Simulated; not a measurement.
MnN, DFT, PBE, all-electron LAPW, non-relativistic, run on 1 thread of Arm Neoverse V1 on a shared host.

The cell was built from the rocksalt type and relaxed in the same program, and has space group Fm-3m; it needn't be a known or the stable phase.

Command: `dft run input.yaml --threads 1 --pin off --max-ram 3072MiB --backend cpu --events-out ev --progress --plain --runs-dir out`

```yaml
crystal:
  lattice:
    - [0.0, 2.0533655319, 2.0533655319]
    - [2.0533655319, 0.0, 2.0533655319]
    - [2.0533655319, 2.0533655319, 0.0]
  atoms:
    - { symbol: Mn, position: [0.0, 0.0, 0.0], spin: 4.0 }
    - { symbol: "N", position: [0.5, 0.5, 0.5] }
magnetization:
  spin_polarized: true
kpoints:
  mp_grid: { grid: [14, 14, 14] }
  band_path:
    path:
      - [0.0, 0.0, 0.0]
      - [0.5, 0.0, 0.5]
      - [0.625, 0.25, 0.625]
      - [0.375, 0.375, 0.75]
      - [0.0, 0.0, 0.0]
      - [0.5, 0.5, 0.5]
      - [0.5, 0.25, 0.75]
      - [0.5, 0.0, 0.5]
    npoints: 5
scf:
  occupations: { method: fermi_dirac, width: 0.05 }
hamiltonian:
  xc: pbe
  pseudopotentials:
    kind: all_electron
    lapw: { basis_error: 0.00025 }
    relativity: none
output:
  forces: true
  stress: true
  eigenvalues: true
```

(1) How large is the problem that the program sets up?

(2) Estimate the wall time.

## Answers

(1) 104 irreducible k-points, 339 plane waves at Γ, 17 bands.

(2) 51 s of wall time for 10 SCF iterations. Times on shared machines scatter by tens of per cent.
